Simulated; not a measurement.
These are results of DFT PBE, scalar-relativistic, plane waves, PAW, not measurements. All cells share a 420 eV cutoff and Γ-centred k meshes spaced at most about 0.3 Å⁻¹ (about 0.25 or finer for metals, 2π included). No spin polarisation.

Temperature and zero-point effects are left out.

Two forms of Te₃O were relaxed alike.

A. Space group P4/nmm (No. 129), tetragonal, a = 3.902 Å, c = 13.897 Å. Around Te on its first site lie 4 Te at 2.96 Å; Te on its second site has 4 Te at 3.19 Å and 4 O at 3.49 Å; Te on its third site is surrounded by 4 O at 2.35 Å and 4 Te at 3.19 Å; O is surrounded by 4 Te at 2.35 Å, 4 O at 2.76 Å and 4 Te at 3.49 Å.

B. Space group Amm2 (No. 38), orthorhombic, a = 7.790 Å, b = 4.315 Å, c = 6.964 Å. Te on a site of symmetry m has 1 O at 2.06 Å, 1 Te at 2.94 Å and 3 Te at 3.37–3.53 Å; around Te on a site of symmetry mm2 lie 2 Te at 2.94 Å and 4 Te at 3.37 Å; around O lie 2 Te at 2.06 Å.

Question: Which is lower in energy, and by how much?

Answer: A is lower, by 60 meV/atom. A has space group P4/nmm (No. 129), 26.5 Å³/atom and no gap on its mesh; B has space group Amm2 (No. 38), 29.3 Å³/atom and no gap. Counting Te atoms around O (those within 1.25 times the shortest such distance or 1.15 times the sum of covalent radii), A has O 4 and B has O 2. A holds Te–Te nets (shortest 2.96 Å); B holds Te–Te units of three or more atoms (shortest 2.94 Å). Both come from invented guesses. The lowest form computed isn't among them: it has space group Pm (No. 6), 28.0 Å³/atom and lies 93 meV/atom below the best shown.

No dispersion correction is applied, so the spacing and binding between layers, chains or molecules are poorly described (P4/nmm), and this can change margins and order among such cells. Spin–orbit coupling, which can matter for Te, is left out. Cells relaxed within their symmetry can be saddle points. Some candidate types were left out of the draw beforehand, so a known form may be missing.
